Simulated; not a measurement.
## Structures of Zr₃Mo: which is lowest?

Plane-wave DFT with scalar-relativistic PAW potentials, cutoff 420 eV, Γ-centred meshes chosen by cell and gap, Gaussian smearing with energies taken to zero width. Every cell was relaxed (cell and atoms) in a run of its own, within the symmetry of its start. Functional: PBE.

Relaxed structures (starts from databases or built by putting these elements on another compound's sites):
A. Pm-3n, 8 atoms in the computed cell, a = 5.490 Å; sites (symmetry × multiplicity) Zr -4m.2 × 6, Mo m-3. × 2; start: built
B. Pm-3m, 4 atoms in the computed cell, a = 4.377 Å; sites (symmetry × multiplicity) Zr 4/mm.m × 3, Mo m-3m × 1; start: built
C. P6_3/mmc, 8 atoms in the computed cell, a = 6.321 Å, c = 4.895 Å; sites (symmetry × multiplicity) Zr mm2 × 6, Mo -6m2 × 2; start: built

Question: Rank them by energy. Could pressure change the order?

Answer:
```csv
structure,group,E − E(lowest) (meV/atom),V (Å³/atom),gap on mesh (eV)
A,Pm-3n,0.0,20.68,0.00
C,P6_3/mmc,43,21.17,0.00
B,Pm-3m,63,20.96,0.00
```

A is lowest, 43 meV/atom under C. The lowest is also the densest of these, so pressure wouldn't bring one of the others in at first order. Other structures may lie lower than all of these, and vibrations aren't counted.

Timing: 3 timed runs behind this (PBE cell relaxation; inputs of 4 to 8 atoms) needed 34 s to 3.6 min of wall time each, on one thread of Arm Neoverse V1. Launch command: `dft run input.yaml --threads 1 --pin off --max-ram 2560MiB --backend cpu --events-out ev --progress --plain --runs-dir out`. The hosts were shared, and the program was a development build.
